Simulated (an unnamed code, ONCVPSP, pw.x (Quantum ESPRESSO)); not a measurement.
What a changed setting does to a pw.x run (bcc Te)

Potential: optimised norm-conserving Vanderbilt (ONCV), ONCVPSP 4.0.1.1 (patched build), PBE; core [Ar] 3d10, reference 4s2 4p6 4d10 5s2 5p4; waves: 4s+5s: rc 1.40 bohr, ncon 3, nbas 6, qcut 11.3 1/bohr, 2 projectors; 4p+5p: rc 1.10 bohr, ncon 4, nbas 7, qcut 12.5 1/bohr, 2 projectors; 4d: rc 1.25 bohr, ncon 5, nbas 9, qcut 12.3 1/bohr, 2 projectors, debl 2 Ha; local part: polynomial inside 0.90 bohr (lpopt 5, dvloc0 0 Ha); core correction: Teter function, fcfact 4, rcfact 1.05.

The reference run (k-mesh 12³, cutoffs 155/620 Ry, Fermi–Dirac 0.01 Ry, mixing_beta 0.4, conv_thr 1e-9, no spin) gives 0.38 GPa at 28.371 Å³/atom, where all-electron LAPW gives 0.14 GPa. This run, with its own iteration cap, changes input_dft to pbee, a wrong or extreme entry chosen on purpose.

```
&control
  calculation='scf', prefix='x', pseudo_dir='./', outdir='./tmp', tstress=.true., disk_io='none'
/
&system
  ibrav=0, nat=1, ntyp=1, ecutwfc=155, ecutrho=620, nbnd=21,
  occupations='smearing', smearing='fd', degauss=0.01, input_dft='pbee'
/
&electrons
  conv_thr=1e-09, mixing_beta=0.4, electron_maxstep=70
/
ATOMIC_SPECIES
Te 1.0 Te.UPF
CELL_PARAMETERS angstrom
  -1.92134292 1.92134292 1.92134292
  1.92134292 -1.92134292 1.92134292
  1.92134292 1.92134292 -1.92134292
ATOMIC_POSITIONS crystal
Te 0.0000 0.0000 0.0000
K_POINTS automatic
12 12 12 0 0 0
```

```bash
pw.x < Te.scf.in > Te.scf.out
```

How does the run end?

It converges in 9 iterations; the free energy moves by +649.93 eV/atom and the pressure by +64.59 GPa. The name is a misspelling that pw.x reads only in part, so most of exchange and correlation is missing and the result is not meaningful.

```
Exchange-correlation= PBEE
     Message from routine setup:
     using ibrav=0 with symmetry is DISCOURAGED, use correct ibrav instead
     lattice parameter (alat)  =       6.2888  a.u.
     unit-cell volume          =     191.4570 (a.u.)^3
     number of electrons       =        24.00
     number of Kohn-Sham states=           21
     kinetic-energy cutoff     =     155.0000  Ry
     charge density cutoff     =     620.0000  Ry
     scf convergence threshold =      1.0E-09
     Exchange-correlation= PBEE
     number of k points=    72  Fermi-Dirac smearing, width (Ry)=  0.0100
     iteration #  1     ecut=   155.00 Ry     beta= 0.40
     total energy              =    -494.51188209 Ry
     estimated scf accuracy    <       2.52688575 Ry
     iteration #  2     ecut=   155.00 Ry     beta= 0.40
     total energy              =    -495.02598319 Ry
     estimated scf accuracy    <       0.02489912 Ry
     iteration #  3     ecut=   155.00 Ry     beta= 0.40
     total energy              =    -495.03619938 Ry
     estimated scf accuracy    <       0.00054135 Ry
     [... 3 iterations left out ...]
     iteration #  7     ecut=   155.00 Ry     beta= 0.40
     total energy              =    -495.03630024 Ry
     estimated scf accuracy    <       0.00000041 Ry
     iteration #  8     ecut=   155.00 Ry     beta= 0.40
     total energy              =    -495.03630036 Ry
     estimated scf accuracy    <          1.1E-09 Ry
     iteration #  9     ecut=   155.00 Ry     beta= 0.40
     the Fermi energy is    25.1379 ev
!    total energy              =    -495.03630037 Ry
     estimated scf accuracy    <          4.1E-10 Ry
     smearing contrib. (-TS)   =      -0.00232663 Ry
     The total energy is F=E-TS. E is the sum of the following terms:
     one-electron contribution =    -369.53511740 Ry
     hartree contribution      =     163.69984723 Ry
     xc contribution           =      -0.53069779 Ry
     ewald contribution        =    -288.66800577 Ry
     convergence has been achieved in   9 iterations
          total   stress  (Ry/bohr**3)                   (kbar)     P=      649.61
     Message from routine punch:
     Nothing written, as per user request (disk_io='none')
```

The run took about 59 s on one core of a shared host (AMD EPYC 9R45 96-Core Processor, 96 threads, 376 GiB, load 71).

The version of Quantum ESPRESSO was 7.5.
